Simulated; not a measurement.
## Two states of EuCl$_{2}$

```xyz
6
Lattice="3.3836 3.3836 0.0000 -3.3836 3.3836 0.0000 0.0000 0.0000 6.7672" Properties=species:S:1:pos:R:3 pbc="T T T"
Eu    0.0000    0.0000    0.0000
Eu    0.0000    3.3836    3.3836
Cl    1.6918    1.6918    1.6918
Cl   -1.6918    1.6918    5.0754
Cl    1.6918    1.6918    5.0754
Cl   -1.6918    1.6918    1.6918
```

Level: r2SCAN; 500 eV; 5×5×4 Γ-centred mesh; fermi-dirac occupations (width 0.0266 eV); the program, fixed geometry.

State A: Eu1 up, Eu2 down (collinear spin). State B: Eu1 up, Eu2 up (collinear spin).

Task: Which state is lower, and how do they differ?

Result: They are level within 1 meV an atom.

```tsv
state	free energy (meV/atom)	largest moment in a small sphere (μB)	net moment (μB/cell)	gap on mesh (eV)	pressure (GPa)	largest force (eV/Å)
A	0.9	6.88	0.00	1.36	3.6	0.00
B	0.0	6.88	14.00	1.20	3.6	0.00
```

Origin: a known structure type with other elements, at an estimated volume, so it need not be a known compound. Caveats: an odd or shifted mesh can miss the band edges, so this level's true gap may be smaller; f shells without a U or exact exchange are poorly placed.

Of two timed runs behind this (inputs of 6 atoms), the shorter needed 80 s of wall time and the longer 1.9 min, on one thread (processor not recorded). The program was a development build.
